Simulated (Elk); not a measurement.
## Re (bcc type) with the speed of light scaled

```yaml
crystal:
  lattice:
    - [-1.55223, 1.55223, 1.55223]
    - [1.55223, -1.55223, 1.55223]
    - [1.55223, 1.55223, -1.55223]
  atoms:
    - { symbol: Re, position: [0.00000, 0.00000, 0.00000] }
```

This is a prototype cell at a chosen volume, and whether it is the ground state is a separate question.

Level of theory: DFT with PBE, with spin–orbit coupling, in Elk 11.2.3 (with local patches); a Γ-centred 17×17×17 k mesh, Fermi–Dirac smearing of 0.082 eV, R·Kmax = 7.5, lmax = 8, sphere radii Re 2.41 bohr, no spin polarisation. all-electron APW+lo with Dirac cores.

Elk adds spin–orbit coupling in a second variation, which leaves splittings of heavy p states low (gaps of thallium halides came out 0.2 eV above those of Dirac's equation). Elk's basis wasn't converged run by run.

The speed of light is multiplied by the factor in the first column at a fixed cell: 100 is the non-relativistic limit, and factors under 1 make relativity stronger than in nature. Core levels are depths below the Fermi level (valence top where gapped); d and s states are counted within 12 eV under the Fermi level.

```tsv
c/c0	N(EF), interpolated DOS (states/eV/atom)	Re 4s (eV)	Re 4p splitting (eV)	centre of filled d (eV)	filled s in the sphere (e)	sphere electrons − Z, Re
1	1.12	594.8	72.96	?	?	-2.121
1.3	1.16	550.0	38.95	-3.45	0.35	?
5	1.25	500.1	2.32	-3.32	0.29	-2.026
100	1.26	496.9	0.01	-3.31	0.29	-2.021
```

Q: What belongs in the row "1", column "centre of filled d (eV)"?

A: -3.57.

Q: Fill in "filled s in the sphere (e)" for the row "1".

A: 0.40.

Q: What belongs in the row "1.3", column "sphere electrons − Z, Re"?

A: -2.088.

Timing: 4 timed runs behind this took 2.4 to 2.5 min of wall time each, on one thread of Arm Neoverse V1. Launch command: `OMP_NUM_THREADS=1 elk`. The hosts were shared with other jobs.
